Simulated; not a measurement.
## Relaxation path: fluorite H2Se (111), 3 layers

DFT, PBE, PAW with the program's default frozen-core files, scalar-relativistic; a Γ-centred 10×10×1 k mesh, Fermi–Dirac smearing of 0.02 eV, no spin polarisation. The run relaxes the atoms in the fixed cell.

Command: `dft run input.yaml --threads 1 --pin off --max-ram 3584MiB --backend cpu --events-out ev --progress --plain --runs-dir out` It took 6.6 s on 1 thread of Intel(R) Xeon(R) 6975P-C (Granite Rapids), on a shared host, peak memory 0.39 GiB.

```yaml
crystal:
  lattice:
    - [3.4621549415, 0.0, 0.0]
    - [-1.7310774708, 2.9983141312, 0.0]
    - [0.0, 0.0, 17.4134]
  atoms:
    - { symbol: H, position: [0.6666666665, 0.8333333335, 0.4594157706] }
    - { symbol: Se, position: [0.9999999995, 0.5000000005, 0.4999999998] }
    - { symbol: H, position: [0.3333333335, 0.1666666665, 0.5405842294] }
kpoints:
  mp_grid: { grid: [10, 10, 1] }
scf:
  occupations: { method: fermi_dirac, width: 0.02 }
hamiltonian:
  xc: pbe
  pseudopotentials: { kind: paw }
output:
  forces: true
  stress: true
  eigenvalues: true
relax:
  f_tol: 0.01
  max_steps: 40
efield:
  axis: 3
  amplitude: 0
  dipole_correction: true
```

Each step lists its free energy a cell above the last geometry, and Cartesian positions (Å) with forces (eV/Å).

The first step:

```
step 1  dF = 124.60 meV
  H 0.8655 2.4986 8.0000   0.0000 0.0000 0.6083
  Se 2.5966 1.4992 8.7067   0.0000 0.0000 0.0000
  H 0.8655 0.4997 9.4134   0.0000 0.0000 -0.6083
```

The cell is 1×1, so reconstructions are forbidden, and in slabs of four or five layers the relaxations can be far larger than at a real surface.

Problem. Where does the relaxation end, and by which steps?

Solution. After 3 geometries, with a shortest distance of 2.060 Å. The further steps:
```
step 2  dF = 0.50 meV
  H 0.8655 2.4986 8.1950   0.0000 0.0000 0.0368
  Se 2.5966 1.4992 8.7067   0.0000 0.0000 0.0000
  H 0.8655 0.4997 9.2184   0.0000 0.0000 -0.0368
step 3  dF = 0.00 meV
  H 0.8655 2.4986 8.2071   0.0000 0.0000 0.0044
  Se 2.5966 1.4992 8.7067   0.0000 0.0000 0.0000
  H 0.8655 0.4997 9.2063   0.0000 0.0000 -0.0044
```
